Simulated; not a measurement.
# Phonon dispersion of Li3SeF

Theory: DFT PBE, scalar-relativistic, plane waves, PAW. Settings: 420 eV plane-wave cutoff, Γ-centred 6×6×6 mesh, fixed occupations. No spin polarisation. Phonons by linear response, acoustic sum rule imposed.

The cell, relaxed at this level:
```
CELL_PARAMETERS angstrom
3.99572 0.00000 0.00000
0.00000 3.99572 0.00000
0.00000 0.00000 3.99572
ATOMIC_POSITIONS crystal
Li 0.50000 0.00000 0.00000
Li 0.00000 0.50000 0.00000
Li 0.00000 0.00000 0.50000
Se 0.50000 0.50000 0.50000
F 0.00000 0.00000 0.00000
```

It was reached by relaxing an invented guess, and it needn't be the stable form of this composition. The q mesh is coarse, so values between its points are rough.

Force constants from linear response on a 2×2×2 q mesh.

Path: Γ–X–M–Γ–R–X | R–M. Only the points of the 2×2×2 mesh were computed; the rest is interpolation, which is rough on so few points. On the mesh no mode is imaginary. Distance along the path (Å⁻¹), then the branches (cm⁻¹, negative for imaginary; the LO field is included):
```
0.000  0 0 0 149 149 193 193 193 204 268 268 395 397 397 451
0.197  35 35 53 150 150 196 196 196 206 268 268 396 396 398 453
0.393  65 65 99 151 151 204 204 204 212 270 270 394 394 406 457
0.590  85 85 130 151 151 211 211 212 215 273 273 393 393 415 461
0.786  92 92 142 151 151 214 214 215 216 274 274 392 392 418 463
0.983  91 96 134 157 158 160 216 217 261 272 274 364 389 451 452
1.179  88 99 105 124 177 178 214 224 263 272 282 335 383 433 491
1.376  57 86 110 115 194 203 208 230 249 270 276 313 377 426 519
1.573  41 84 112 112 201 201 223 233 233 270 270 304 374 426 529
1.851  69 86 105 119 192 194 204 227 255 271 280 321 379 426 510
2.128  77 79 121 127 163 182 199 214 254 267 289 354 389 430 468
2.406  40 49 78 150 151 186 199 200 215 269 278 384 395 410 453
2.684  0 0 0 149 149 193 193 193 204 268 268 395 397 397 451
2.855  27 27 51 149 149 188 199 199 203 271 271 394 394 402 452
3.195  76 76 113 143 143 157 210 230 230 286 286 370 370 423 472
3.535  104 111 111 116 120 120 242 244 244 300 300 338 338 376 533
3.876  49 58 58 126 127 127 260 260 261 302 302 309 309 313 569
4.185  43 51 55 127 128 128 261 261 262 300 303 306 309 310 571
4.463  74 110 112 118 119 123 240 248 255 294 308 319 335 361 548
4.741  97 102 120 125 151 159 199 249 252 285 294 340 368 418 501
5.019  92 93 137 151 159 180 196 232 247 271 276 375 389 439 457
5.158  36 36 36 129 129 129 264 264 264 301 301 301 305 305 574
5.355  37 70 70 124 127 127 257 260 260 299 299 304 315 322 568
5.551  39 110 122 122 123 123 243 252 252 292 292 304 339 369 554
5.748  40 93 115 115 172 172 229 242 242 279 279 304 363 410 537
5.944  41 84 112 112 201 201 223 233 233 270 270 304 374 426 529
```

Time and hardware: the PBE phonon run behind this needed 76 s of wall time on one thread of AMD EPYC 9R45 (Zen 5), with a peak memory of 0.78 GiB. The command was `dft run input.yaml --threads 1 --pin off --max-ram 2560MiB --backend cpu --events-out ev --progress --plain --runs-dir out`. The host was shared, so the time is rough. The program was a development build.
